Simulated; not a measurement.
Level of theory: DFT PBE, scalar-relativistic, plane waves, PAW. Settings: cutoff 420 eV, Γ-centred meshes spaced at most about 0.3 Å⁻¹, and about 0.25 Å⁻¹ or finer for metals (2π included), Gaussian smearing. No spin polarisation in the final relaxations.

All energies are static (0 K, no zero-point motion). All come from trial cells, and lower structures may exist.

Task: Which of these relaxed structures of CuSnO is the lowest in energy?
A.

```cif
data_structure
_symmetry_space_group_name_H-M 'Pmma'
_symmetry_Int_Tables_number 51
_cell_length_a 6.1162
_cell_length_b 3.4353
_cell_length_c 4.8616
_cell_angle_alpha 90.000
_cell_angle_beta 90.000
_cell_angle_gamma 90.000
_cell_volume 102.15
loop_
_atom_site_label
_atom_site_type_symbol
_atom_site_symmetry_multiplicity
_atom_site_Wyckoff_symbol
_atom_site_fract_x
_atom_site_fract_y
_atom_site_fract_z
_atom_site_occupancy
Cu1 Cu 2 a 0.50000 0.00000 0.00000 1
Sn1 Sn 2 f 0.25000 0.50000 0.53829 1
O1 O 2 e 0.25000 0.00000 0.22489 1
```

B.

```cif
data_structure
_symmetry_space_group_name_H-M 'P-6m2'
_symmetry_Int_Tables_number 187
_cell_length_a 3.8666
_cell_length_b 3.8666
_cell_length_c 3.7335
_cell_angle_alpha 90.000
_cell_angle_beta 90.000
_cell_angle_gamma 120.000
_cell_volume 48.34
loop_
_atom_site_label
_atom_site_type_symbol
_atom_site_symmetry_multiplicity
_atom_site_Wyckoff_symbol
_atom_site_fract_x
_atom_site_fract_y
_atom_site_fract_z
_atom_site_occupancy
Cu1 Cu 1 a 0.00000 0.00000 0.00000 1
Sn1 Sn 1 f 0.66667 0.33333 0.50000 1
O1 O 1 d 0.33333 0.66667 0.50000 1
```

C.

```cif
data_structure
_symmetry_space_group_name_H-M 'Pmmm'
_symmetry_Int_Tables_number 47
_cell_length_a 3.1296
_cell_length_b 3.4694
_cell_length_c 5.4827
_cell_angle_alpha 90.000
_cell_angle_beta 90.000
_cell_angle_gamma 90.000
_cell_volume 59.53
loop_
_atom_site_label
_atom_site_type_symbol
_atom_site_symmetry_multiplicity
_atom_site_Wyckoff_symbol
_atom_site_fract_x
_atom_site_fract_y
_atom_site_fract_z
_atom_site_occupancy
Cu1 Cu 1 d 0.50000 0.00000 0.50000 1
Sn1 Sn 1 b 0.50000 0.00000 0.00000 1
O1 O 1 h 0.50000 0.50000 0.50000 1
```

D.

```cif
data_structure
_symmetry_space_group_name_H-M 'P-6m2'
_symmetry_Int_Tables_number 187
_cell_length_a 4.3229
_cell_length_b 4.3229
_cell_length_c 3.7284
_cell_angle_alpha 90.000
_cell_angle_beta 90.000
_cell_angle_gamma 120.000
_cell_volume 60.34
loop_
_atom_site_label
_atom_site_type_symbol
_atom_site_symmetry_multiplicity
_atom_site_Wyckoff_symbol
_atom_site_fract_x
_atom_site_fract_y
_atom_site_fract_z
_atom_site_occupancy
Cu1 Cu 1 e 0.66667 0.33333 0.00000 1
Sn1 Sn 1 b 0.00000 0.00000 0.50000 1
O1 O 1 f 0.66667 0.33333 0.50000 1
```

Result: A. It has space group Pmma (No. 51); the next, D, with space group P-6m2 (No. 187), lies 222 meV/atom higher. Counting O atoms around Cu and Sn (those within 1.25 times the shortest such distance or 1.15 times the sum of covalent radii, 1.27 where that leaves under three; the shortest distance is added where it exceeds 1.18 times the sum of covalent radii), the lowest has Cu 2, Sn 2 and the next has Cu 2, Sn 3 from 2.5 Å.

In P-6m2 at 20.1 Å³/atom, Pmmm, P-6m2 at 16.1 Å³/atom an odd number of electrons in the primitive cell allows no gap without spin; a larger cell or a magnetic state could open one. No Hubbard U is applied to the 3d shell of Cu. Cells relaxed within their symmetry can be saddle points. The Pmma cell of CuSnO came from shaking the Pmmm one. Some candidate types were left out of the draw beforehand, so a known form may be missing.

Run times: 4 of the runs behind this (PBE cell relaxation; inputs of 3 to 6 atoms) took 1.9 to 6.2 min of wall time each, on one thread of Arm Neoverse V1. Launch command: `dft run input.yaml --threads 1 --pin off --max-ram 2560MiB --backend cpu --events-out ev --progress --plain --runs-dir out`. The hosts were shared with other jobs. The program was a development build.
